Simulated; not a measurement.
Theory: DFT PBE, scalar-relativistic, plane waves, PAW. All cells share a 420 eV cutoff and Γ-centred k meshes spaced about 0.3 Å⁻¹ or finer (0.25 for metals, 2π included). No spin polarisation.

All energies are static (0 K, no zero-point motion).

Two relaxed structures of Ti3Te3Mo2:

A.

```xyz
8
Lattice="3.5015 0.0000 0.0000 0.0000 4.5148 0.0000 0.0000 0.0000 9.3307" Properties=species:S:1:pos:R:3 pbc="T T T"
Ti    1.7507    0.0000    0.0000
Ti    0.0000    2.2574    4.6654
Ti    0.0000    2.2574    0.0000
Te    1.7507    2.2574    2.1440
Te    1.7507    2.2574    7.1867
Te    1.7507    0.0000    4.6654
Mo    0.0000    0.0000    2.2323
Mo    0.0000    0.0000    7.0985
```

B.

```xyz
8
Lattice="7.4686 0.0000 0.0000 -3.7343 6.4680 0.0000 0.0000 0.0000 3.4575" Properties=species:S:1:pos:R:3 pbc="T T T"
Ti    3.2898    0.0000    1.7287
Ti    2.0894    3.6190    1.7287
Ti   -1.6449    2.8490    1.7287
Te    5.4825    0.0000    0.0000
Te    0.9931    1.7200    0.0000
Te   -2.7412    4.7480    0.0000
Mo    0.0000    4.3120    0.0000
Mo    3.7343    2.1560    0.0000
```

Problem. Which is lower in energy, and by how much?

Solution. B is lower, by 50 meV/atom. A has space group Pmmm (No. 47), 18.4 Å³/atom and no gap on its mesh; B has space group P-62m (No. 189), 20.9 Å³/atom and no gap. Counting Te atoms around Mo and Ti (those within 1.25 times the shortest such distance or 1.15 times the sum of covalent radii, 1.27 where that leaves under three; a plus sign parts nearer from farther groups; a slash parts the counts of unlike sites), A has Ti 4/8, Mo 6 and B has Ti 2+4, Mo 3. The lower one is the more open, so pressure narrows the difference. Both come from trial cells of a structure search, whose lowest cell (P4mm, 18.8 Å³/atom) lies 113 meV/atom below the lower of the two.

These runs have no spin–orbit coupling, which can matter for Te. Trial moments fell under 0.15 μB along the way in Pmmm and P-62m; another start might hold them. Cells relaxed within their symmetry can be saddle points. Some candidate types were left out of the draw beforehand, so a known form may be missing.

Wall-clock times with 8 atoms in the input, where recorded: PBE single point (2 runs), 62 to 93 s each; PBE cell relaxation (3 runs), 3.6 to 6.3 min each. They ran on one thread of Intel Xeon Platinum 8259CL (Skylake/Cascade Lake). Launch command: `dft run input.yaml --threads 1 --pin off --max-ram 2560MiB --backend cpu --events-out ev --progress --plain --runs-dir out`. This isn't a like-for-like benchmark. The hosts were shared, and the program was a development build.
